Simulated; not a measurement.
## GeSb2Te4: short dynamics, then relaxation

A packing of 21 atoms, thrown in at random and pushed apart as soft spheres with like charges further apart (3 Ge, 6 Sb, 12 Te) went through Langevin stages in a fixed cell of 33.21 Å³/atom, at one k point, without spin and with a Fermi–Dirac width of kT (0.05 eV at least). These are results of an electronic-structure code, DFT PBE, scalar-relativistic, plane waves, PAW, not measurements.

```tsv
thermostat (K)	duration (fs)	friction (1/fs)	cutoff (eV)	mean T (K)	mean P (GPa)	mean square displacement (Å²)
2200	72	0.030	320	2671	4.8	0.11
2200	69	0.005	420	2644	4.6	0.18
1580	72	0.005	420	1896	4.4	0.15
880	66	0.015	420	973	2.4	0.06
300	45	0.015	420	441	1.7	0.01
```

Means run over the second half of a stage; pressure includes the kinetic part; displacements count from the stage's start, the atoms' common shift taken off. In so short a run the atoms moved about a bond length or less in the hot stages, so this is an annealed packing, not a quenched equilibrium liquid.

Cell and atoms were then relaxed on coarser meshes and computed once more: Plane waves to 420 eV, a k mesh through Γ of 3×3×3 on the computed 21-atom cell and Gaussian smearing (0.10 eV); no spin polarisation.

**Question.** What structure is left?

**Answer.** One draw of many: 35.77 Å³/atom with a gap on the mesh of 0.37 eV, 0.05 eV/atom above the elements' standard states (static lattices, no corrections for gases) (a random packing after short dynamics, relaxed).

Counting as bonded all pairs within 1.2 times the summed covalent radii:

```json
{"atom → neighbour": "Ge → Te", "mean count": "3.00", "mean length (Å)": "2.81", "spread (Å)": "0.09"}
{"atom → neighbour": "Sb → Te", "mean count": "3.50", "mean length (Å)": "2.98", "spread (Å)": "0.13"}
{"atom → neighbour": "Te → Ge", "mean count": "0.75", "mean length (Å)": "2.81", "spread (Å)": "0.09"}
{"atom → neighbour": "Te → Sb", "mean count": "1.75", "mean length (Å)": "2.98", "spread (Å)": "0.13"}
```

Angles between all pairs of such bonds at an atom (mean ± spread): 96 ± 10° at Ge, 99 ± 26° at Sb, 96 ± 13° at Te.

```xyz
21
Lattice="8.9162 0.0966 -0.5094 0.1072 8.5337 0.2808 -0.5302 0.2839 9.9146" Properties=species:S:1:pos:R:3 pbc="T T T"
Ge    3.6229    8.1868    9.6780
Ge    7.5053    8.2396    9.4115
Ge    5.8049    8.5896    5.1284
Sb    2.6483    1.1012    3.3037
Sb    1.0841    5.8504    9.1516
Sb    6.0263    3.3091    7.7048
Sb    0.3280    6.8841    5.8402
Sb    2.8260    5.0482    3.3246
Sb    7.4037    4.7427    2.2277
Te    6.6500    5.7071    5.2764
Te    6.0057    1.2428    0.1432
Te    4.5644    7.3261    2.4797
Te    7.6514    1.0990    6.6949
Te    4.9405    2.8867    3.7239
Te    0.2439    2.8648    4.1224
Te    3.1701    0.3065    5.9939
Te    0.3539    6.9753    2.8644
Te    5.5368    6.3788    9.1232
Te    1.9328    4.6899    6.7244
Te    3.3339    3.8649    0.8034
Te    8.2396    3.7798    9.4840
```

The final mesh leaves forces up to 0.16 eV/Å and stresses up to 0.3 GPa: the relaxation ran on a coarser mesh, so the cell's shape, its bonds and its energy belong partly to that mesh.

The relaxation stopped before its thresholds.

Spin-orbit coupling is left out, which matters for the bands of heavy elements. The gap is read on a mesh, which can miss the band edges, so it can be too wide.

Cost: 6 runs of about 70 core-minutes in all (earlier runs that led there not counted), on Intel Xeon Processor @ 2.50GHz (Skylake/Cascade Lake) (shared hosts).